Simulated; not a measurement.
TePd, DFT, PBE, PAW with the program's default frozen-core files, fully relativistic files with spin-orbit coupling, run on 1 thread of Intel(R) Xeon(R) Platinum 8488C (Sapphire Rapids) on a shared host.

The cell was built from the wurtzite type and relaxed in the same program, and has space group P6_3mc; it needn't be a known or the stable phase.

Command: `dft run input.yaml --threads 1 --pin off --max-ram 4096MiB --backend cpu --events-out ev --progress --plain --runs-dir out`

```yaml
crystal:
  lattice:
    - [4.3574221678, 0.0, 0.0]
    - [-2.1787110839, 3.7736382923, 0.0]
    - [0.0, 0.0, 6.764665676]
  atoms:
    - { symbol: Pd, position: [0.3333333333, 0.6666666667, -0.0051290825] }
    - { symbol: Pd, position: [0.6666666667, 0.3333333333, 0.4948709175] }
    - { symbol: Te, position: [0.3333333333, 0.6666666667, 0.3811290825] }
    - { symbol: Te, position: [0.6666666667, 0.3333333333, 0.8811290825] }
kpoints:
  mp_grid: { grid: [9, 9, 5] }
  band_path:
    path:
      - [0.0, 0.0, 0.0]
      - [0.5, 0.0, 0.0]
      - [0.3333333333, 0.3333333333, 0.0]
      - [0.0, 0.0, 0.0]
      - [0.0, 0.0, 0.5]
      - [0.5, 0.0, 0.5]
      - [0.3333333333, 0.3333333333, 0.5]
      - [0.0, 0.0, 0.5]
      - [0.5, 0.0, 0.5]
    npoints: 5
scf:
  occupations: { method: fermi_dirac, width: 0.08 }
hamiltonian:
  xc: pbe
  pseudopotentials: { kind: paw_fr }
output:
  forces: true
  stress: true
  eigenvalues: true
  efg: { contact_densities: true }
  write_density: true
  write_potential: true
  elf: true
  volumetric_format: npy
magnetization:
  noncollinear: true
  spin_orbit: true
```

Q: How large is the problem that the program sets up?

A: 36 irreducible k-points, 2189 plane waves at Γ, 82 bands.

Q: Estimate the wall time and the peak memory.

A: 120 s of wall time for 10 SCF iterations, with a peak of 1 GiB. Times on shared machines scatter by tens of per cent.

Q: And the same cell and mesh by LAPW (all electrons), asked for forces, stress, eigenvalues, noncollinear, spin_orbit and the same band path, on the same hardware?

A: 8.2 min, peak memory 1.5 GiB.
